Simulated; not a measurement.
TiNbTe3: competing structures

All numbers below come from an electronic-structure code, DFT PBE, scalar-relativistic, plane waves, PAW. All cells share a 420 eV cutoff and Γ-centred k meshes spaced at most about 0.3 Å⁻¹ (about 0.25 or finer for metals, 2π included). No spin polarisation.

The zero of energy is the elements' standard structures at the same level; no fitted shifts are applied.

All energies are static (0 K, no zero-point motion). Larger cells and other orderings weren't all tried, so the list isn't exhaustive. For metals, differences of a few meV/atom aren't resolved. Spin–orbit coupling, which can matter for Te, is left out. The reference form of Te is held partly by dispersion forces, which this level lacks.

Invented guesses were relaxed alike, and ends that match in structure were merged. ΔE counts from the first row. Coordination counts Te atoms around Nb and Ti (those within 1.25 times the shortest such distance or 1.15 times the sum of covalent radii, 1.27 where that leaves under three). The ends were matched against large subsets of the Crystallography Open Database and the Materials Project, so a missing match doesn't prove that a structure is unreported.

```
#                         reached from  type and space group  atoms  Å³/atom  coordination  ΔE (meV/atom)  gap on mesh (eV)  in databases
1  a cell proposed by chemical analogy       P2_1/m (No. 11)     10     24.9    Ti 6, Nb 6              0              0.00      no match
2  a cell proposed by chemical analogy       P-31m (No. 162)     10     25.3    Ti 6, Nb 6             57              0.00      no match
3  a cell proposed by chemical analogy         R-3 (No. 148)     10     25.9    Ti 6, Nb 6             72              0.00      no match
4  a cell proposed by chemical analogy       P-31m (No. 162)     10     25.1    Ti 6, Nb 6             79              0.00      no match
```

The lowest: Space group P2_1/m (No. 11), monoclinic, a = 7.203 Å, b = 3.691 Å, c = 9.731 Å, β = 105.4°. Around Ti lie 5 Te at 2.72–2.85 Å, 1 Te at 3.07 Å and 1 Nb at 3.46 Å; around Nb lie 6 Te at 2.72–2.93 Å, 2 Nb at 3.22 Å and 1 Ti at 3.46 Å; Te on its first site has 3 Nb at 2.72–2.78 Å; Te on its second site is surrounded by 3 Ti at 2.72–2.75 Å and 1 Nb at 2.92 Å; around Te on its third site lie 2 Ti at 2.85 Å, 2 Nb at 2.93 Å and 1 Ti at 3.07 Å. Its energy over the elements is −0.57 eV/atom. It lies below the elements, which doesn't yet make it stable against other compounds or structures. An observed structure of this formula, if there is one, may be missing.

```cif
data_structure
_symmetry_space_group_name_H-M 'P2_1/m'
_symmetry_Int_Tables_number 11
_cell_length_a 7.2030
_cell_length_b 3.6911
_cell_length_c 9.7315
_cell_angle_alpha 90.000
_cell_angle_beta 105.352
_cell_angle_gamma 90.000
_cell_volume 249.50
loop_
_atom_site_label
_atom_site_type_symbol
_atom_site_symmetry_multiplicity
_atom_site_Wyckoff_symbol
_atom_site_fract_x
_atom_site_fract_y
_atom_site_fract_z
_atom_site_occupancy
Ti1 Ti 2 e 0.29381 0.25000 0.49909 1
Nb1 Nb 2 e 0.11036 0.25000 0.13232 1
Te1 Te 2 e 0.72354 0.25000 0.01333 1
Te2 Te 2 e 0.50813 0.25000 0.30760 1
Te3 Te 2 e 0.01915 0.75000 0.33895 1
```

The second: Space group P-31m (No. 162), trigonal, a = 6.671 Å, c = 6.575 Å. Ti on its first site has 6 Te at 2.74 Å and 2 Ti at 3.29 Å; Ti on its second site is surrounded by 6 Te at 2.86 Å and 2 Ti at 3.29 Å; Nb is surrounded by 6 Te at 2.81 Å; around Te lie 2 Ti at 2.74–2.86 Å and 2 Nb at 2.81 Å. Counting Te atoms around Nb and Ti, the first and the second both have Ti 6, Nb 6. Cells relaxed within their symmetry can be saddle points. Some structure types and database cells were kept out of the candidates from the start, so a known form may be missing.
